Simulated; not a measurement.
# Energy, volume and coordination in In₆GeO

Level of theory: DFT PBE, scalar-relativistic, plane waves, PAW. Settings: cutoff 420 eV, Γ-centred meshes spaced at most about 0.3 Å⁻¹, and about 0.25 Å⁻¹ or finer for metals (2π included), Gaussian smearing. No spin polarisation.

Temperature and zero-point effects are left out. Rows are sorted by volume; energies count from the lowest form computed. Coordination counts Ge or In atoms around O (for each partner element, those within 1.25 times its shortest distance or 1.15 times the sum of covalent radii, where it is the nearest in units of that sum or under 1.3; the shortest distance is added where it is long for a bond).

```csv
row,form,source,atoms,coordination,V (Å³/atom),gap on mesh (eV),ΔE (meV/atom)
1,R-3,invented,8,O 6 from 2.5 Å,24.0,0,80
2,C2,invented,8,O 6,24.3,0,?
3,I-42m,invented,8,O 4,24.7,0,9
4,Cm,invented,8,O 4,24.8,0,0
5,P-31m,invented,8,O 6 from 2.5 Å,25.6,0,53
6,P-6m2,invented,8,O 6 from 2.5 Å,25.8,0,130
7,P6/mmm,invented,8,O 2,29.0,0,285
```

The cell of row 2:

```cif
data_structure
_symmetry_space_group_name_H-M 'C2'
_symmetry_Int_Tables_number 5
_cell_length_a 7.2569
_cell_length_b 10.1719
_cell_length_c 5.3561
_cell_angle_alpha 90.000
_cell_angle_beta 100.247
_cell_angle_gamma 90.000
_cell_volume 389.06
loop_
_atom_site_label
_atom_site_type_symbol
_atom_site_symmetry_multiplicity
_atom_site_Wyckoff_symbol
_atom_site_fract_x
_atom_site_fract_y
_atom_site_fract_z
_atom_site_occupancy
In1 In 4 c 0.22314 0.17325 0.65043 1
In2 In 4 c 0.62263 0.36087 0.76539 1
In3 In 4 c 0.35228 0.00666 0.23359 1
Ge1 Ge 2 a 0.50000 0.76374 0.00000 1
O1 O 2 a 0.50000 0.15468 0.00000 1
```

Q: How far above the lowest form does the open row lie?

A: 60 meV/atom, which puts it above row 5 and below row 1. Counting Ge or In atoms around O, row 2 has O 6 and the lowest form (row 4) has O 4.

An observed structure of this formula, if there is one, may be missing.

The k mesh leaves some 4 meV/atom of noise in the energy of each metallic cell. Cells relaxed within their symmetry can be saddle points. Some candidate types were left out of the draw beforehand, so a known form may be missing.
